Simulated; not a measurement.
A plane-wave DFT run (scalar-relativistic PAW potentials unless the input names others): input and command.

```yaml
crystal:
  lattice:
    - [2.9071579061, 0.0, 0.0]
    - [-1.453578953, 2.5176725995, 0.0]
    - [0.0, 0.0, 7.1244298278]
  atoms:
    - { symbol: Ti, position: [0.0, 0.0, 0.0] }
    - { symbol: Ti, position: [0.3333333333, 0.6666666667, 0.3333333333] }
    - { symbol: Ti, position: [0.6666666667, 0.3333333333, 0.6666666667] }
basis:
  ecutwfc: 420
kpoints:
  mp_grid: { grid: [30, 30, 14] }
hamiltonian:
  xc: pbe
  pseudopotentials: { kind: nc }
scf:
  occupations: { method: gaussian, width: 0.1 }
  max_iter: 100
output:
  forces: true
  eigenvalues: true
  stress: true
magnetization:
  spin_polarized: true
  spin_orbit: true
```

```bash
dft run input.yaml --threads 1 --pin off --max-ram 2560MiB --backend cpu --events-out ev --progress --plain --runs-dir out
```

Q: What is wrong with this input?

A: The program refuses it, because of spin-orbit coupling on scalar files and without noncollinear: true (magnetization: not typed → {"spin_polarized": true, "spin_orbit": true}; hamiltonian.pseudopotentials: not typed → {"kind": "nc"}). Without those keys it is accepted.

Abridged log:
```
Error: 2 input errors — fix all and re-run
  1. inconsistent input (magnetization.spin_orbit, magnetization.noncollinear): true requires noncollinear: true — spin–orbit coupling acts on 2-spinor wavefunctions; set both flags
  2. inconsistent input (magnetization.spin_orbit, hamiltonian.pseudopotentials.kind): true requires a fully-relativistic hamiltonian.pseudopotentials.kind (nc_fr or paw_fr), or kind: all_electron without datasets and paw, which then solves Dirac's equation on LAPW. paw_fr resolves this project's PAW files (source: dft) by j as it reads them
```